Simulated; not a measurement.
Level of theory: DFT PBE, scalar-relativistic, plane waves, PAW. Several structures of Si4N were relaxed, and the powder pattern of one of them was computed from 10° to 70° in 2θ (λ = 1.5406 Å; lines under 1 % are left out).

Cu Kα1 powder pattern (kinematic, no thermal factors).
2θ (°) (relative intensity): 19.84 (2), 24.50 (15), 25.49 (100), 31.51 (47), 37.03 (5), 40.31 (20), 40.48 (3), 40.95 (19), 43.73 (39), 45.51 (27), 49.78 (3), 50.21 (4), 52.36 (4), 53.60 (6), 54.89 (57), 56.41 (18), 58.11 (1), 60.49 (8), 62.24 (1), 62.40 (10), 62.52 (2), 65.79 (7), 68.74 (3), 69.73 (2)

Question: Which structure gives it?
A.

Space group I4/mmm (No. 139). a = 6.563 Å, b = 6.563 Å, c = 2.993 Å, α = 90.00°, β = 90.00°, γ = 90.00°
```
atom  site  symmetry       x       y       z
  Si    8j      m2m. 0.2306  0.5000  0.0000
   N    2a     4/mmm  0.0000  0.0000  0.0000
```

B.

Space group Immm (No. 71). a = 3.983 Å, b = 5.674 Å, c = 7.262 Å, α = 90.00°, β = 90.00°, γ = 90.00°
| atom | site | symmetry | x | y | z |
| --- | --- | --- | --- | --- | --- |
| Si | 8l | m.. | 0.0000 | 0.7309 | 0.1628 |
| N | 2a | mmm | 0.0000 | 0.0000 | 0.0000 |

C.

Space group P6/mmm (No. 191). a = 5.257 Å, b = 5.257 Å, c = 3.273 Å, α = 90.00°, β = 90.00°, γ = 120.00°
```tsv
atom	site	symmetry	x	y	z
Si	3f	mmm	0.5000	0.0000	0.0000
Si	1a	6/mmm	0.0000	0.0000	0.0000
N	1b	6/mmm	0.0000	0.0000	0.5000
```

Answer: B. Its strongest line, at 2θ = 25.49°, has d = λ/(2 sin θ) = 3.492 Å and is the (1 0 1) reflection of the conventional Immm cell with a = 3.983 Å, b = 5.674 Å, c = 7.262 Å. The others have their strongest lines at 43.1° (A); 39.6° (C).

The cells needn't be stable.
